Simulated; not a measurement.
Computed with DFT PBE, scalar-relativistic, plane waves, PAW. All cells share a 420 eV cutoff and Γ-centred k meshes spaced at most about 0.3 Å⁻¹ (about 0.25 or finer for metals, 2π included). No spin polarisation.

Temperature and zero-point effects are left out.

Task: Order these relaxed structures of BeAu₂S₂ by energy, lowest first, with the energy over the lowest of them.
A.

```
Be S Au
1.0
    -1.85857    1.85857    7.88513
     1.85857   -1.85857    7.88513
     1.85857    1.85857   -7.88513
Be S Au
1 2 2
Cartesian
  0.0000 0.0000 0.0000
  0.0000 0.0000 1.9114
  0.0000 0.0000 13.8588
  0.0000 0.0000 6.2711
  0.0000 0.0000 9.4991
```

B.

```
Be S Au
1.0
     4.32063    0.00000    0.00000
     0.00000    4.32063    0.00000
     0.00000    0.00000    4.90972
Be S Au
1 2 2
Direct
  0.50000 0.50000 0.50000
  0.00000 0.50000 0.50000
  0.50000 0.00000 0.50000
  0.00000 0.50000 0.00000
  0.50000 0.00000 0.00000
```

C.

```
Be S Au
1.0
     4.22038    0.00000    0.00000
     0.00000    4.22038    0.00000
     0.00000    0.00000    7.06943
Be S Au
1 2 2
Direct
  0.00000 0.00000 0.50000
  0.00000 0.00000 0.76773
  0.00000 0.00000 0.23227
  0.50000 0.00000 0.00000
  0.00000 0.50000 0.00000
```

Result: A (0 meV/atom), B (121 meV/atom), C (179 meV/atom). Forms: A I4/mmm; B P4/mmm; C P4/mmm. Counting S atoms around Au and Be (those within 1.25 times the shortest such distance or 1.15 times the sum of covalent radii): A has Be 2, Au 4; B has Be 4, Au 2; C has Be 2, Au 4. All come from invented guesses.

No dispersion correction is applied, so the spacing and binding between layers, chains or molecules are poorly described (I4/mmm), and this can change margins and order among such cells. Spin–orbit coupling, which can matter for Au, is left out. Cells relaxed within their symmetry can be saddle points. Some candidate types were left out of the draw beforehand, so a known form may be missing.
